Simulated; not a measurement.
Ta₂W₃: competing structures

All numbers below come from DFT PBE, scalar-relativistic, plane waves, PAW. Settings: cutoff 420 eV, Γ-centred meshes spaced at most about 0.3 Å⁻¹, and about 0.25 Å⁻¹ or finer for metals (2π included), Gaussian smearing. No spin polarisation.

Energies over the elements count from the elements' standard structures at the same level, with no fitted energy shifts.

Temperature and zero-point effects are left out. The comparison covers the computed candidates alone. Spin–orbit coupling, which can matter for Ta and W, is left out.

Invented guesses were relaxed alike, and ends that match in structure were merged. ΔE counts from the first row. Coordination counts all near atoms (those within 1.25 times the shortest distance at each site; a plus sign parts nearer from farther groups; a slash parts the counts of unlike sites). The ends were matched against large subsets of the Crystallography Open Database and the Materials Project, so a missing match doesn't prove that a structure is unreported.

| # | reached from | type and space group | atoms | Å³/atom | coordination | ΔE (meV/atom) | gap on mesh (eV) | in databases |
| --- | --- | --- | --- | --- | --- | --- | --- | --- |
| 1 | Ta and W ordered on bcc sites | I4/mmm (No. 139) | 5 | 16.8 | Ta 8+6, W 8+6 | 0 | 0.00 | no match |
| 2 | Ta and W ordered on bcc sites | Fmmm (No. 69) | 5 | 16.8 | Ta 8+6, W 8+6 | 47 | 0.00 | no match |
| 3 | Ta and W ordered on bcc sites | Fmmm (No. 69) | 5 | 16.9 | Ta 8+6, W 8+6 | 69 | 0.00 | no match |
| 4 | Ta and W ordered on fcc sites | R-3m (No. 166) | 5 | 17.4 | Ta 12, W 12 | 445 | 0.00 | no match |
| 5 | random cell | R-3m (No. 166) | 5 | 22.8 | Ta 6, W 8 | 1619 | 0.00 | no match |
| 6 | Tl2F3 type (Pm-3m) | Pm-3m (No. 221) | 5 | 21.1 | Ta 6/12+8, W 2 | 2353 | 0.00 | no match |
| 7 | random cell | P6/mmm (No. 191) | 5 | 26.7 | Ta 2, W 6/8 | 2449 | 0.00 | no match |

The lowest: Space group I4/mmm (No. 139), tetragonal, a = 3.225 Å, c = 16.196 Å. Around Ta lie 8 W at 2.79–2.83 Å, 1 W at 3.20 Å and 5 Ta at 3.22–3.23 Å; W on a site of symmetry 4/mmm is surrounded by 8 Ta at 2.79 Å and 6 W at 3.22–3.29 Å; W on a site of symmetry 4mm has 4 W at 2.74 Å, 4 Ta at 2.83 Å, 1 Ta at 3.20 Å and 5 W at 3.22–3.29 Å. Its energy over the elements is −0.11 eV/atom. It lies below the elements, which doesn't yet make it stable against other compounds or structures. An observed structure of this formula, if there is one, may be missing.

```cif
data_structure
_symmetry_space_group_name_H-M 'I4/mmm'
_symmetry_Int_Tables_number 139
_cell_length_a 3.2246
_cell_length_b 3.2246
_cell_length_c 16.1958
_cell_angle_alpha 90.000
_cell_angle_beta 90.000
_cell_angle_gamma 90.000
_cell_volume 168.40
loop_
_atom_site_label
_atom_site_type_symbol
_atom_site_symmetry_multiplicity
_atom_site_Wyckoff_symbol
_atom_site_fract_x
_atom_site_fract_y
_atom_site_fract_z
_atom_site_occupancy
Ta1 Ta 4 e 0.50000 0.50000 0.09969 1
W1 W 2 a 0.00000 0.00000 0.00000 1
W2 W 4 e 0.00000 0.00000 0.20288 1
```

The second: Space group Fmmm (No. 69), orthorhombic, a = 3.219 Å, b = 4.602 Å, c = 22.722 Å. Around Ta lie 4 W at 2.80–2.81 Å, 4 Ta at 2.81 Å, 2 Ta at 3.22 Å and 4 W at 3.24–3.25 Å; W on a site of symmetry mm2 is surrounded by 6 W at 2.72–2.81 Å, 2 Ta at 2.81 Å, 4 W at 3.18–3.22 Å and 2 Ta at 3.25 Å; W on a site of symmetry mmm is surrounded by 4 Ta at 2.80 Å, 4 W at 2.81 Å, 2 W at 3.22 Å and 4 Ta at 3.24 Å. Counting all near atoms, the first and the second both have Ta 8+6, W 8+6. Shaken at random and relaxed again, row 1 came back. Shaken at random and relaxed again, row 2 came back. Cells without such a test can be saddle points. Some types were kept out of the candidates beforehand, so the set may lack a known form.
